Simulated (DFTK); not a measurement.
The system is ZrB.

```
Zr B
1.0
     3.30629    0.00000    0.00000
     0.00000    3.35484    0.00000
     0.00000    0.00000    2.94334
Zr B
1 1
Direct
  0.00000 0.50000 0.14302
  0.50000 0.00000 0.76847
```

The cell was built by a generator and needn't be a form met in nature.

| Item | Value |
| --- | --- |
| Program | DFTK 0.8.2 |
| Task | single point |
| Functional | PBE |
| Potentials or basis | dojo.nc.sr.pbe.v0_4_1.standard.upf (PBE) |
| Cutoff | 1034 eV |
| k mesh | 8 × 8 × 9 |
| Occupations | fermi-dirac, width 0.05 eV |
| Spin | no spin polarisation |

On this cell: pressure -16.1 GPa; largest force 0.206 eV/Å; band gap on the k mesh none (metal or under the smearing width).

The same run follows on a disturbed copy (atoms moved at random, drawn with an rms of 0.05 Å):

```xyz
2
Lattice="3.3063 0.0000 0.0000 0.0000 3.3548 0.0000 0.0000 0.0000 2.9433" Properties=species:S:1:pos:R:3 pbc="T T T"
Zr    0.0753    1.6130    0.4476
B     1.6498    0.0027    2.2962
```

Problem. What changes?

Solution. The energy (extrapolated to zero smearing) moves by +7.3 meV/atom; pressure -15.6 GPa; largest force 0.334 eV/Å; band gap on the k mesh none (metal or under the smearing width).

Forces in eV/Å, atoms in the order of the input:
```
Zr  -0.159  0.183  0.229
B    0.159 -0.183 -0.229
```

Stress tensor (GPa, compression positive):
```
-15.85  -0.29  -0.07
 -0.29 -14.65   0.15
 -0.07   0.15 -16.29
```

Caveats: so large a pressure means that the cell lies far from this level's equilibrium, or that cutoff or potentials fall short (some runs).

Cost: of two timed runs behind this (PBE single point; inputs of 2 atoms), the shorter took 4.1 min of wall time and the longer 10 min, on one thread of Intel Xeon 6975P-C (Granite Rapids). Launch command: `julia --threads=1 run.jl`. The hosts were shared with other jobs, which can slow a run.
